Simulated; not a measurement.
The calculation used DFT PBE, scalar-relativistic, plane waves, PAW. Settings: cutoff 420 eV, Γ-centred meshes spaced at most about 0.3 Å⁻¹, and about 0.25 Å⁻¹ or finer for metals (2π included), Gaussian smearing. No spin polarisation.

Each guess is relaxed in cell and atoms at zero pressure, on a coarse mesh first where it starts far from rest and then on a converged one. The steps can't lower the symmetry of the start, but it can rise. Energies are static (0 K, no zero-point motion).

Two unrelaxed guesses for Hf4Cl:

A.

Space group I4/mmm (No. 139). a = 4.499 Å, b = 4.499 Å, c = 10.896 Å, α = 90.00°, β = 90.00°, γ = 90.00°
```
atom  site  symmetry       x       y       z
  Hf    4e       4mm  0.0000  0.0000  0.3800
  Hf    4d      -4m2  0.0000  0.5000  0.2500
  Cl    2a     4/mmm  0.0000  0.0000  0.0000
```

B.

Space group Im-3m (No. 229). a = 5.901 Å, b = 5.901 Å, c = 5.901 Å, α = 90.00°, β = 90.00°, γ = 90.00°
```tsv
atom	site	symmetry	x	y	z
Hf	8c	.-3m	0.2500	0.2500	0.7500
Cl	2a	m-3m	0.0000	0.0000	0.0000
```

**Question.** Which guess leads to the lower structure, and by how much?

**Answer.** A ends lower, by 49 meV/atom. A: I4/mmm at 22.0 Å³/atom → I4/mmm at 24.9 Å³/atom; B: Im-3m at 20.5 Å³/atom → Im-3m at 22.5 Å³/atom. Counting Hf atoms around Cl (those within 1.25 times the shortest such distance or 1.15 times the sum of covalent radii; the shortest distance is added where it is long for a bond), the end of A has Cl 8 from 3.3 Å and the end of B has Cl 8. End of A. Conventional cell: a = 3.906 Å, c = 16.302 Å. Hf on a site of symmetry 4mm is surrounded by 4 Hf at 3.04 Å, 4 Cl at 3.27 Å, 1 Hf at 3.50 Å and 4 Hf at 3.91 Å; Hf on a site of symmetry -4m2 has 4 Hf at 2.76 Å and 4 Hf at 3.04 Å; Cl is surrounded by 8 Hf at 3.27 Å. End of B. Conventional cell: a = 6.085 Å. Hf is surrounded by 2 Cl at 2.63 Å and 6 Hf at 3.04 Å; around Cl lie 8 Hf at 2.63 Å.

Ends held by symmetry can be saddle points. Neither end is the lowest form computed: that has space group Pm-3m (No. 221) and lies 0.52 eV/atom below the better end. Even the lowest of the cells shown lies +0.55 eV/atom against the elements. These runs have no spin–orbit coupling, which can matter for Hf. A magnetic state wasn't ruled out in cells without spin, among them I4/mmm, Im-3m. Some types were kept out of the candidates beforehand, so the set may lack a known form.
